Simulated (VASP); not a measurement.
# Mg₃₁VO₃₂: excited state by fixed occupations

Mg₃₁VO₃₂, defect, 64 atoms in the cell. PBE, excited states by fixed occupations; PAW potentials Mg, O, V_sv (PBE set).

Electron moved: highest filled to lowest empty minority-spin level, shared evenly among levels of one energy; Spin moment (muB): 3.

## Input

INCAR.step1:
```
SYSTEM = Mg31VO32
ALGO = Normal
EDIFF = 1E-6
EDIFFG = -0.01
ENCUT = 400
GGA = PE
IBRION = 2
ISMEAR = 0
ISPIN = 2
ISYM = 0
LASPH = .TRUE.
LCHARG = .FALSE.
LMAXMIX = 4
LORBIT = 11
LREAL = Auto
LWAVE = .TRUE.
MAGMOM = 0.0469 0.0469 0.0469 0.0469 0.0469 0.0469 0.0469 0.0469 0.0469 0.0469 0.0469 0.0469 0.0469 0.0469 0.0469 0.0469 0.0469 0.0469 0.0469 0.0469 0.0469 0.0469 0.0469 0.0469 0.0469 0.0469 0.0469 0.0469 0.0469 0.0469 0.0469 0.0469 0.0469 0.0469 0.0469 0.0469 0.0469 0.0469 0.0469 0.0469 0.0469 0.0469 0.0469 0.0469 0.0469 0.0469 0.0469 0.0469 0.0469 0.0469 0.0469 0.0469 0.0469 0.0469 0.0469 0.0469 0.0469 0.0469 0.0469 0.0469 0.0469 0.0469 0.0469 0.0469
NBANDS = 158
NELM = 200
NSW = 80
NUPDOWN = 3
PREC = Normal
SIGMA = 0.01
```

INCAR.step2, as INCAR.step1 but for:
```
- ALGO = Normal
- EDIFF = 1E-6
- EDIFFG = -0.01
- IBRION = 2
- ISMEAR = 0
- NBANDS = 158
- NSW = 80
- NUPDOWN = 3
+ ALGO = All
+ EDIFF = 1E-5
+ FERDO = 131*1 1*0 1*1 27*0
+ FERWE = 135*1 25*0
+ ISMEAR = -2
+ ISTART = 1
+ LDIAG = .FALSE.
+ NBANDS = 160
```

INCAR.step3, as INCAR.step2 but for:
```
+ EDIFFG = -0.03
+ IBRION = 2
+ NSW = 40
+ POTIM = 0.2
```

INCAR.step4, as INCAR.step3 but for:
```
- ALGO = All
- EDIFF = 1E-5
- EDIFFG = -0.03
- FERDO = 131*1 1*0 1*1 27*0
- FERWE = 135*1 25*0
- IBRION = 2
- ISMEAR = -2
- ISTART = 1
- LDIAG = .FALSE.
- LWAVE = .TRUE.
- NBANDS = 160
- NSW = 40
- POTIM = 0.2
+ ALGO = Normal
+ EDIFF = 1E-6
+ ISMEAR = 0
+ LWAVE = .FALSE.
+ NBANDS = 158
+ NUPDOWN = 3
```

KPOINTS:
```
k-points
0
Gamma
  1 1 1
```

POSCAR.step1:
```
Mg31VO32
1.0
    8.5000000000      0.0000000000      0.0000000000
    0.0000000000      8.5000000000      0.0000000000
    0.0000000000      0.0000000000      8.5000000000
Mg O V
31 32 1
Direct
    0.0009829800      0.2508973100      0.2496451000
    0.2505081300      0.0009928800      0.2508999600
    0.2463690200      0.2489526300     -0.0009127800
   -0.0002709700      0.0002106900      0.5010840400
    0.0007266900      0.2498506400      0.7500272300
    0.2520695500     -0.0007209000      0.7503582200
    0.2518417600      0.2504069700      0.4975958600
    0.0004410900      0.4995442900     -0.0001330600
    0.0012364900      0.7505523900      0.2496893600
    0.2510494200      0.5005120900      0.2501237000
    0.2503541300      0.7502977800     -0.0003994400
   -0.0005401200      0.5000296000      0.4988773600
   -0.0014810400      0.7515304800      0.7497180100
    0.2499717600      0.4998411200      0.7500275400
    0.2500267200      0.7500766200      0.4990530000
    0.5010965000     -0.0008142300      0.0012175400
    0.4977425700      0.2487511500      0.2511672000
    0.7498257100     -0.0007894400      0.2504413800
    0.7487699700      0.2500904400     -0.0026060600
    0.4994678100     -0.0007645200      0.5006348400
    0.5010303200      0.2489946500      0.7518928400
    0.7493034900     -0.0024187300      0.7472003400
    0.7518105400      0.2498970200      0.4992384400
    0.4991201200      0.4987150400      0.0015908600
    0.4999013100      0.7521061300      0.2497658800
    0.7472349500      0.5009934500      0.2495668300
    0.7497210900      0.7518438500     -0.0003098700
    0.5013670500      0.4999941300      0.4991153200
    0.5005968400      0.7492933100      0.7514450500
    0.7511292800      0.5000738000      0.7507175300
    0.7506642400      0.7496757400      0.5010531100
    0.2497326000      0.0007249500     -0.0011180500
    0.2501200300      0.2504895200      0.2490724100
   -0.0004874400     -0.0006247600      0.2508595900
   -0.0008433300      0.2505196900      0.0017985600
    0.2504248700     -0.0018904600      0.5001541300
    0.2512312900      0.2496705100      0.7513126300
    0.0007351600      0.0005037800      0.7497013100
   -0.0005936600      0.2497082100      0.5000840700
    0.2506257800      0.5005055800     -0.0003427500
    0.2500886600      0.7504683800      0.2481011200
   -0.0008906300      0.4990736100      0.2497740700
   -0.0003097900      0.7497114100     -0.0010115400
    0.2508070700      0.5003428500      0.4980837000
    0.2500323700      0.7486919300      0.7520200200
   -0.0005184300      0.4995545800      0.7501168300
   -0.0002169100      0.7499499900      0.5018393000
    0.7502850600      0.0010016700      0.0013457100
    0.7488731100      0.2520072400      0.2508298000
    0.5011463600     -0.0009952500      0.2509822300
    0.5005071900      0.2493890500      0.0027068400
    0.7506880900     -0.0002602100      0.5002498100
    0.7510926100      0.2513516100      0.7507063600
    0.5014542600      0.0017519600      0.7485698600
    0.4994512800      0.2489174600      0.5001373500
    0.7517209900      0.5007915900     -0.0012069400
    0.7496779200      0.7512335000      0.2493982400
    0.4999097600      0.5003817000      0.2478805900
    0.5009406900      0.7504262500      0.0006923800
    0.7488721700      0.4991200100      0.4993213700
    0.7503183100      0.7501062900      0.7501739000
    0.5021314300      0.5015593900      0.7491776200
    0.4992547000      0.7520420300      0.4996506200
    0.0016456900      0.0019042600     -0.0006145300
```

Commands (each step's output is kept before the next begins):
```
cat potpaw_PBE.64/Mg/POTCAR potpaw_PBE.64/O/POTCAR potpaw_PBE.64/V_sv/POTCAR > POTCAR
cp INCAR.step1 INCAR
cp POSCAR.step1 POSCAR
mpirun -np 4 vasp_gam > vasp.out
cp CONTCAR POSCAR
cp INCAR.step2 INCAR
mpirun -np 4 vasp_gam > vasp.out
cp INCAR.step3 INCAR
mpirun -np 4 vasp_gam > vasp.out
cp CONTCAR POSCAR
rm WAVECAR CHG
cp INCAR.step4 INCAR
mpirun -np 4 vasp_gam > vasp.out
```

## Result

- Vertical excitation (eV): 4.52

Limits: The levels moved can belong to the host crystal rather than to the defect; other total spins weren't compared; the defect repeats every 8.5 Å, so neighbours still act on it; the other spin has levels only 1.0 eV apart, so lower excitations exist.

VASP 6.6.1 took 348 s on 4 cores (Intel Xeon Platinum 8488C (Sapphire Rapids)), a shared host.
